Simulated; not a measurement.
The guess for CdIrC6N6 was made by a generator: cyanide-bridged rock-salt net of two metals, 0 guest cations a cell (Fm-3m, No. 225). The dimensions are guesses.

Space group Fm-3m (No. 225). a = 10.369 Å, b = 10.369 Å, c = 10.369 Å, α = 90.00°, β = 90.00°, γ = 90.00°
```json
{"atom": "Cd", "site": "4b", "symmetry": "m-3m", "x": "0.5000", "y": "0.0000", "z": "0.0000"}
{"atom": "Ir", "site": "4a", "symmetry": "m-3m", "x": "0.0000", "y": "0.0000", "z": "0.0000"}
{"atom": "C", "site": "24e", "symmetry": "4m.m", "x": "0.1849", "y": "0.0000", "z": "0.0000"}
{"atom": "N", "site": "24e", "symmetry": "4m.m", "x": "0.2977", "y": "0.0000", "z": "0.0000"}
```

The calculation used an electronic-structure code, DFT PBE, scalar-relativistic, plane waves, PAW. Cutoff 420 eV, Gaussian smearing, Γ-centred meshes. Cell and atoms relax first on a coarse mesh and then on a finer one. In between, the cell is made exact in the group found at 0.06 Å. In metals the finer mesh still leaves noise of several meV/atom or more. The steps can't lower the symmetry of their start. Collinear spin, starting moments Ir 1.0 μB.

A guess keeps its type if space group and coordination stay and the shape of the cell changes little (axis ratios within about 15 %, angles within 6°); the volume may change.

Q: Will the relaxed cell still be of the starting type?

A: It keeps its type. The symmetry stays Fm-3m (No. 225). The volume per atom grows by 21.5 %, from 19.9 to 24.2 Å³. The shortest distance stays 1.17 Å (C–N). Counting neighbours within 15 % of an atom's shortest distance, the start has C 1, Cd 6, Ir 6, N 1 and the end C 1, Cd 6, Ir 6, N 1.

Energies over the elements count from the elements' standard structures at the same level (N₂ as a molecule), with no fitted energy shifts.

Q: At what energy does it end?

A: +0.39 eV/atom. It can't be a ground state, since the elements alone are lower.

The last run used collinear spin, a 6×6×6 mesh for its 14-atom cell and Gaussian smearing of 0.10 eV. Spin–orbit coupling, which can matter for Ir, is left out. The reference form of C is held partly by dispersion forces, which this level lacks. The magnetic state reached may not be the lowest. A structure relaxed within its symmetry needn't be a true minimum.

Wall time of the runs with 14 atoms in the input, where recorded: PBE single point, 54 s; PBE cell relaxation (2 runs), 2.5 to 2.9 min each. They ran on one thread of Intel Xeon Platinum 8175M (Skylake/Cascade Lake). Launch command: `dft run input.yaml --threads 1 --pin off --max-ram 2560MiB --backend cpu --events-out ev --progress --plain --runs-dir out`. The times give a sense of scale, and aren't a controlled comparison. The hosts were shared, and the program was a development build.
